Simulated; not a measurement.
**Calculated ³⁹K NMR of the central transition for K₂CaC₂O₆ with one atom moved**

Cell: an entry of the Crystallography Open Database (COD), relaxed with PBE at fixed cell and then changed (atom 7 (O) moved by 0.15 Å).

```cif
data_structure
_symmetry_space_group_name_H-M 'P 1'
_symmetry_Int_Tables_number 1
_cell_length_a 6.8031
_cell_length_b 6.8031
_cell_length_c 6.8031
_cell_angle_alpha 46.603
_cell_angle_beta 46.603
_cell_angle_gamma 46.603
_cell_volume 151.83
loop_
_atom_site_label
_atom_site_type_symbol
_atom_site_fract_x
_atom_site_fract_y
_atom_site_fract_z
_atom_site_occupancy
K1 K 0.20937 0.20937 0.20937 1
K2 K 0.79063 0.79063 0.79063 1
Ca3 Ca 0.00000 0.00000 0.00000 1
C4 C 0.58785 0.58785 0.58785 1
C5 C 0.41215 0.41215 0.41215 1
O6 O 0.72626 0.30938 0.72626 1
O7 O 0.74235 0.74235 0.27720 1
O8 O 0.30938 0.72626 0.72626 1
O9 O 0.27374 0.69062 0.27374 1
O10 O 0.69062 0.27374 0.27374 1
O11 O 0.27374 0.27374 0.69062 1
```

Sites (sets of like atoms) are named by element and the number of their first atom in this list.

All values are calculated (DFT, PBE, plane waves and PAW, scalar-relativistic, 420 eV cutoff, Γ-centred 5×5×5 k-points, Fermi–Dirac smearing 0.02 eV), not measured.

³⁹K has I = 3/2 and Q = 60.30 mb (Pyykkö 2018); at 21.1 T its Larmor frequency is ν₀ = 42.0 MHz. Only the quadrupole interaction is simulated: positions count from each site's isotropic chemical shift, and J coupling is left out, as are shift anisotropy and dipolar coupling, which fast spinning averages.

Problem. Simulate the second-order pattern (fast magic-angle spinning, Gaussian broadening 0.4 kHz) of site K2 (9 O at 2.82–2.98 Å).

Solution. The calculation gives C_Q = 3.10 MHz and η = 0.13, so ν_Q = 1.55 MHz and the centre of gravity lies at -137 ppm (-5.77 kHz).

offset (kHz), height and a bar:
```
   -15.00          0 
   -14.54          1 
   -14.08          6 ##
   -13.62          6 ##
   -13.16          6 ##
   -12.70          7 ##
   -12.24          7 ##
   -11.78          7 ##
   -11.32          7 ##
   -10.86          7 ##
   -10.40          8 ##
    -9.94          9 ###
    -9.48         31 #########
    -9.02         60 ##################
    -8.56         85 #########################
    -8.11         66 ####################
    -7.65         54 ################
    -7.19         49 ###############
    -6.73         46 ##############
    -6.27         45 ##############
    -5.81         45 #############
    -5.35         45 ##############
    -4.89         47 ##############
    -4.43         49 ###############
    -3.97         54 ################
    -3.51         61 ##################
    -3.05         78 #######################
    -2.59        100 ##############################
    -2.13         76 #######################
    -1.67         47 ##############
    -1.21          4 #
    -0.75          0
```

The atoms aren't relaxed after the move (largest force 4.6 eV/Å).

The run behind this (11 atoms in its input) took 17 s of wall time on one thread of Intel Xeon 6975P-C (Granite Rapids). Command: `dft run input.yaml --threads 1 --pin off --max-ram 3072MiB --backend cpu --events-out ev --progress --plain --runs-dir out`. The host was shared, so the time is rough. The program was a development build.
